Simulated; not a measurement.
BPt:

```
CELL_PARAMETERS angstrom
-1.61132 1.61132 2.25163
1.61132 -1.61132 2.25163
1.61132 1.61132 -2.25163
ATOMIC_POSITIONS crystal
B 0.50000 0.50000 0.00000
Pt 0.00000 0.00000 0.00000
```

The cell was built by a generator and needn't be a form met in nature.

- Program: an electronic-structure code
- Task: single point
- Functional: PBE
- Potentials or basis: all-electron LAPW, scalar-relativistic
- Cutoff: 286 eV (chosen from the basis error)
- Basis error allowed: 0.001 eV/atom
- k mesh: 12 × 12 × 12
- Occupations: fermi-dirac, width 0.05 eV
- Spin: no spin polarisation

On this cell: pressure -0.8 GPa; largest force under 0.003 eV/Å; band gap on the k mesh none (metal or under the smearing width).

The same run follows on a disturbed copy (atoms moved at random, drawn with an rms of 0.05 Å):

```xyz
2
Lattice="-1.6113 1.6113 2.2516 1.6113 -1.6113 2.2516 1.6113 1.6113 -2.2516" Properties=species:S:1:pos:R:3 pbc="T T T"
B    -0.0254    0.0005    2.2687
Pt    0.0299   -0.0070    0.0306
```

Q: What changes?

A: The energy (extrapolated to zero smearing) moves by -2.1 meV/atom; pressure -0.5 GPa; largest force 0.143 eV/Å; band gap on the k mesh none (metal or under the smearing width).

Forces in eV/Å, atoms in the order of the input:
```
B   -0.140  0.019 -0.021
Pt   0.140 -0.019  0.021
```

Stress tensor (GPa, compression positive):
```
-1.09 -0.13  0.02
-0.13 -1.21  0.00
 0.02  0.00  0.83
```

The energy falls, though the first cell shows no forces: that form is unstable against this distortion, unless noise or another electronic state is at work.

Of two timed runs behind this (PBE single point; inputs of 2 atoms), the shorter needed 41 s of wall time and the longer 6 min, on one thread of Arm Neoverse V1. Launch command: `dft run input.yaml --threads 1 --pin off --max-ram 3072MiB --backend cpu --events-out ev --progress --plain --runs-dir out`. The hosts were shared with other jobs. The program was a development build.
